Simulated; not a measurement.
Theory: DFT PBE, scalar-relativistic, plane waves, PAW. Settings: cutoff 420 eV, Γ-centred meshes spaced at most about 0.3 Å⁻¹, and about 0.25 Å⁻¹ or finer for metals (2π included), Gaussian smearing. No spin polarisation.

Each guess is relaxed in cell and atoms at zero pressure, on a coarse mesh first where it starts far from rest and then on a converged one. The steps can't lower the symmetry of the start, but it can rise. Energies are static (0 K, no zero-point motion).

Two unrelaxed guesses for Sc₂GaP₃:

A.

```
Sc Ga P
1.0
     4.21967    0.00000    0.00000
    -2.10983    3.65434    0.00000
     0.00000    0.00000    8.28874
Sc Ga P
2 1 3
Direct
  0.33333 0.66667 0.24782
  0.33333 0.66667 0.75218
  0.66667 0.33333 0.00000
  0.66667 0.33333 0.50000
  0.00000 0.00000 0.00000
  0.00000 0.00000 0.50000
```

B.

```
Sc Ga P
1.0
     5.49873    0.00000    0.00000
    -2.74937    4.76204    0.00000
     0.00000    0.00000    4.40631
Sc Ga P
2 1 3
Direct
  0.33333 0.66667 0.00000
  0.66667 0.33333 0.00000
  0.00000 0.00000 0.00000
  0.50000 0.00000 0.50000
  0.00000 0.50000 0.50000
  0.50000 0.50000 0.50000
```

Task: Which guess leads to the lower structure, and by how much?

Result: B ends lower, by 134 meV/atom. A: P-6m2 at 21.3 Å³/atom → P-6m2 at 17.5 Å³/atom; B: P6/mmm at 19.2 Å³/atom → P6/mmm at 19.2 Å³/atom. Counting P atoms around Ga and Sc (those within 1.25 times the shortest such distance or 1.15 times the sum of covalent radii; the shortest distance is added where it is long for a bond), the end of A has Sc 9, Ga 3 and the end of B has Sc 6, Ga 12 from 3.5 Å. The end of A holds P–P nets (shortest 2.39 Å); in the end of B the shortest P–P distance is 2.89 Å. End of A. Conventional cell: a = 4.141 Å, c = 7.091 Å. Sc has 6 P at 2.87 Å, 3 P at 3.09 Å, 3 Ga at 3.09 Å and 1 Sc at 3.18 Å; Ga has 3 P at 2.39 Å and 6 Sc at 3.09 Å; P on its first site has 3 P at 2.39 Å and 6 Sc at 2.87 Å; 2 more sites not described. End of B. Conventional cell: a = 5.782 Å, c = 3.988 Å. Sc is surrounded by 6 P at 2.60 Å, 3 Sc at 3.34 Å and 3 Ga at 3.34 Å; Ga has 6 Sc at 3.34 Å and 12 P at 3.51 Å; P has 4 Sc at 2.60 Å, 4 P at 2.89 Å and 4 Ga at 3.51 Å.

Ends held by symmetry can be saddle points. Neither end is the lowest form computed: that has space group P-4m2 (No. 115) and lies 158 meV/atom below the better end. Some candidate types were left out of the draw beforehand, so a known form may be missing.
